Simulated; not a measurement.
# RbMgF3 at -3.3 GPa (stress–strain coefficients): relaxed-ion elastic tensor

All numbers below come from an electronic-structure code, DFT PBEsol, scalar-relativistic, plane waves, PAW. Settings: 420 eV plane-wave cutoff, Γ-centred 6×6×6 mesh, fixed occupations. No spin polarisation.

The cell is fixed (symmetry leaves no force on the atoms) and stands under -3.3 GPa:
```xyz
5
Lattice="4.1332 0.0000 0.0000 0.0000 4.1332 0.0000 0.0000 0.0000 4.1332" Properties=species:S:1:pos:R:3 pbc="T T T"
Rb    0.0000    0.0000    0.0000
Mg    2.0666    2.0666    2.0666
F     2.0666    2.0666    0.0000
F     2.0666    0.0000    2.0666
F     0.0000    2.0666    2.0666
```

The cell is the ideal cubic perovskite prototype; whether it is the stable structure of this composition wasn't checked.

Task: Give the relaxed-ion elastic constants (GPa, Voigt order xx yy zz yz xz xy, on the axes of the cell above).

Result:
```
97.8 34.7 34.7  0.0  0.0  0.0
34.7 97.8 34.7  0.0  0.0  0.0
34.7 34.7 97.8  0.0  0.0  0.0
 0.0  0.0  0.0 44.2  0.0  0.0
 0.0  0.0  0.0  0.0 44.2  0.0
 0.0  0.0  0.0  0.0  0.0 44.2
```

Task: Is the crystal stable against homogeneous strain?

Result: Yes: the least eigenvalue of the tensor is 44.2 GPa.

Task: And the moduli of a polycrystal (Hill averages)?

Result: B = 56 GPa, G = 39 GPa, E = 94 GPa, ν = 0.22.

Symmetry holds off the tilts and polar distortions that many cubic perovskites undergo.

Cost: 1 run of about 0.72 core-minutes, on Arm Neoverse N1 (shared hosts).